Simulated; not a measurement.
Fluorite ZrS2, relaxed with r2SCAN in a PAW code. It is cubic, Fm-3m (No. 225); a = 6.257 Å in the conventional setting, 20.41 Å³ an atom. Zr has 8 S at 2.71 Å; S has 4 Zr at 2.71 Å.

The axes x, y and z are those of this cell:
```
CELL_PARAMETERS angstrom
0.00000 3.12836 3.12836
3.12836 0.00000 3.12836
3.12836 3.12836 0.00000
ATOMIC_POSITIONS crystal
Zr 0.00000 0.00000 0.00000
S 0.25000 0.25000 0.25000
S 0.75000 0.75000 0.75000
```

Unstrained: With HSE06 the valence top lies at X and the conduction bottom at Γ, 0.586 eV higher; the smallest vertical gap, at X, is 0.641 eV. Meshes: HSE06 6×6×6. Strains are changes of length per length. After each strain the atoms were relaxed again with r2SCAN within the symmetry that the strain leaves, so tilts or polar shifts that break it weren't tested; points keep the names that they have in the unstrained zone. No spin polarisation and no zero-point or thermal motion; the cell was built from a prototype and may be hypothetical.

(1) Estimate what isotropic -2.0 % on every length does to the gap.

(2) For epitaxial +0.5 % in the xy plane, how far does the free direction move, and what happens to the gap?

(3) Apply epitaxial -1.0 % in the xy plane, free normal strain +0.42 %. How far does the gap move, against the unstrained cell?

(4) Apply uniaxial +1.0 % along [111], other directions held. How far does the gap move, against the unstrained cell?

(5) Estimate what uniaxial +2.0 % along z, other directions held does to the gap.

(6) Order the strained cells by their HSE06 gap, smallest first.
A. uniaxial +1.0 % along [111], other directions held
B. epitaxial +0.5 % in the xy plane
C. epitaxial -1.0 % in the xy plane
D. uniaxial +2.0 % along z, other directions held
E. isotropic -2.0 % on every length

Results:

(1) HSE06: the gap goes from 0.586 to 0.390 eV (-0.196 eV).

(2) The normal strain at zero normal stress is -0.20 %, 0.40 of the in-plane strain with the sign turned. HSE06: the gap goes from 0.586 to 0.528 eV (-0.058 eV).

(3) HSE06: the gap goes from 0.586 to 0.428 eV (-0.158 eV).

(4) HSE06: the gap goes from 0.586 to 0.615 eV (+0.029 eV).

(5) HSE06: the gap goes from 0.586 to 0.494 eV (-0.092 eV).

(6) E (0.39 eV), C (0.43 eV), D (0.49 eV), B (0.53 eV), A (0.61 eV).

The meshes of the hybrids are coarse, so their gaps aren't converged to the digits shown.

Timing: 6 timed runs behind this (HSE06 single point; inputs of 3 atoms) took 3.2 to 5.1 min of wall time each (median 4 min), on 4 threads of Intel Xeon at 2.5 GHz (Skylake/Cascade Lake). Launch command: `dft run input.yaml --threads 4 --pin off --max-ram 4608MiB --backend cpu --events-out ev --progress --plain --runs-dir out`. The hosts were shared, so the times are rough. The program was a development build.
